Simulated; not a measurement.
Molecular dynamics on a 1×1×1 supercell (4 atoms) of AlBAs2 (ordering on zincblende), relaxed with r2SCAN. Forces come from PBEsol: a Langevin thermostat at fixed volume, 450 K, steps of 3 fs. Classical nuclei, no spin polarisation; a few dozen steps show the first response, not equilibrium. The structure comes from a prototype and may be hypothetical.

```yaml
crystal:
  lattice:
    - [1.8471729056, 1.0664657743, 6.190990915]
    - [-1.8471729056, 1.0664657743, 6.190990915]
    - [0.0, -2.1329315486, 6.190990915]
  atoms:
    - { symbol: B, position: [0.9978569351, -0.0021430649, -0.0021430649] }
    - { symbol: Al, position: [0.499294587, 0.499294587, 0.499294587] }
    - { symbol: As, position: [0.3666943255, 0.3666943255, 0.3666943255] }
    - { symbol: As, position: [0.8861541523, 0.8861541523, 0.8861541523] }
kpoints:
  mp_grid: { grid: [4, 4, 4] }
hamiltonian:
  xc: pbesol
scf:
  occupations: { method: fermi_dirac, width: 0.039 }
md:
  ensemble: nvt_langevin
  temperature: 450
  timestep: 3.0
  n_steps: 30
  initial_velocities: maxwell_boltzmann
  seed: 6516
```

Command: `dft run input.yaml --threads 4 --pin off --max-ram 3686MiB --backend cpu --events-out ev --progress --plain --runs-dir out`. It took 41 s on 4 threads of Arm Neoverse V1, with other jobs on the host, load about 1.2 per core; peak host memory 0.45 GiB.

Task: How do temperature and energy develop?

Result: The temperature starts at 338 K, is lowest at step 6 (80 K, 18 fs) and ends at 494 K. The atoms start on their lattice sites with kinetic energy alone, so much of it first passes into potential energy. The first value is 3/4 of the setting, since velocities are drawn without the motion of the centre of mass and T is counted over all atoms. By the last step the atoms have moved 0.07 Å in the root mean square, the drift of the whole cell taken out, 0.09 Å at most.

| step | t (fs) | T (K) | free energy F from step 0 (meV/atom) | kinetic energy (meV/atom) | largest force (eV/Å) |
| --- | --- | --- | --- | --- | --- |
| 0 | 0 | 338 | 0.0 | 43.6 | 0.20 |
| 1 | 3 | 342 | 3.0 | 44.2 | 0.50 |
| 2 | 6 | 318 | 11.9 | 41.1 | 0.99 |
| 3 | 9 | 169 | 23.4 | 21.8 | 1.38 |
| 4 | 12 | 135 | 31.9 | 17.5 | 1.54 |
| 5 | 15 | 115 | 37.2 | 14.9 | 1.56 |
| 6 | 18 | 80 | 37.9 | 10.4 | 1.49 |
| 7 | 21 | 152 | 35.1 | 19.7 | 1.36 |
| 8 | 24 | 205 | 31.1 | 26.5 | 1.20 |
| 9 | 27 | 197 | 26.4 | 25.5 | 1.04 |
| 10 | 30 | 310 | 22.5 | 40.0 | 0.95 |
| 11 | 33 | 284 | 19.9 | 36.7 | 0.93 |
| 12 | 36 | 360 | 18.1 | 46.5 | 0.94 |
| 13 | 39 | 365 | 18.3 | 47.2 | 0.97 |
| 14 | 42 | 328 | 20.3 | 42.4 | 0.97 |
| 15 | 45 | 302 | 24.4 | 39.0 | 0.94 |
| 16 | 48 | 270 | 29.2 | 35.0 | 1.20 |
| 17 | 51 | 220 | 32.4 | 28.5 | 1.43 |
| 18 | 54 | 266 | 35.5 | 34.4 | 1.69 |
| 19 | 57 | 214 | 39.1 | 27.6 | 1.91 |
| 20 | 60 | 179 | 41.0 | 23.2 | 2.03 |
| 21 | 63 | 167 | 39.9 | 21.6 | 2.01 |
| 22 | 66 | 300 | 35.0 | 38.8 | 1.83 |
| 23 | 69 | 393 | 29.5 | 50.8 | 1.57 |
| 24 | 72 | 541 | 25.2 | 70.0 | 1.28 |
| 25 | 75 | 540 | 22.1 | 69.8 | 1.17 |
| 26 | 78 | 603 | 19.8 | 77.9 | 1.23 |
| 27 | 81 | 489 | 19.4 | 63.2 | 1.25 |
| 28 | 84 | 505 | 19.0 | 65.3 | 1.26 |
| 29 | 87 | 476 | 16.2 | 61.5 | 1.15 |
| 30 | 90 | 494 | 13.3 | 63.9 | 0.93 |

Positions (Å) and forces (eV/Å) at step 30:
```
B    1.878   1.110   6.036    -0.387  -0.650  -0.547
Al  -0.120   0.025   9.113     0.493  -0.126   0.025
As  -0.009  -0.026   6.636     0.262   0.632   0.362
As  -0.078   0.014  16.320    -0.368   0.144   0.160
```
